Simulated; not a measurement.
MgSe (rocksalt): gap against strain (uniaxial along [111], other directions held)

MgSe (rocksalt), relaxed with r2SCAN, then strained (uniaxial along [111], other directions held; changes of length per length, axes as in the cell below) with the atoms relaxed again within the symmetry that is left. The symmetry is Fm-3m (No. 225, cubic); conventional cell a = 5.473 Å, 20.49 Å³ an atom. Around Mg lie 6 Se at 2.74 Å; around Se lie 6 Mg at 2.74 Å. The values are computed, spin-unpolarised, and not measurements.

```
CELL_PARAMETERS angstrom
0.00000 2.73627 2.73627
2.73627 0.00000 2.73627
2.73627 2.73627 0.00000
ATOMIC_POSITIONS crystal
Mg 0.00000 0.00000 0.00000
Se 0.50000 0.50000 0.50000
```

Gaps are the least over each mesh (PBE 8×8×8, r2SCAN 8×8×8, HSE06 6×6×6 when unstrained) and the special points, which keep their unstrained names; stress is the change from the unstrained cell, compression positive.

| strain (%) | gap, PBE (eV) | gap, r2SCAN (eV) | gap, HSE06 (eV) | edges, HSE06 | stress along the strain, r2SCAN (GPa) | energy rise, r2SCAN (meV/atom) |
| --- | --- | --- | --- | --- | --- | --- |
| -5.74 | 1.483 | 2.136 | 2.328 | Γ → X | +8.24 | 29.2 |
| -3.43 | 1.627 | 2.290 | 2.476 | Γ → X | +4.74 | 10.1 |
| -2.13 | 1.699 | 2.367 | 2.549 | Γ → X | +2.88 | 3.8 |
| -1.76 | 1.719 | 2.387 | 2.569 | Γ → X | +2.37 | 2.6 |
| 0.0 | 1.805 | 2.477 | 2.656 | Γ → X | 0.00 | 0.0 |
| +0.5 | 1.781 | 2.452 | 2.629 | Γ → X | -0.65 | 0.2 |

Between zero and the nearest strains the slope of the HSE06 gap against strain is +0.049 eV per percent for negative and -0.053 for positive strain; it falls either way, as happens when edge states split or other valleys take over.

The runs are scalar-relativistic, without spin-orbit coupling.

The meshes of the hybrids are coarse, so their gaps aren't converged to the digits shown.

Wall-clock times with 2 atoms in the input: PBE single point (6 runs), 0.82 to 2.9 s each; r2SCAN single point (6 runs), 1.7 to 4.1 s each; HSE06 single point (6 runs), 21 to 82 s each. They ran on 2 to 4 threads of Arm Neoverse N1 or Arm Neoverse V1 (where recorded). This isn't a like-for-like benchmark. Some hosts were shared, so the times are rough. The program was a development build.
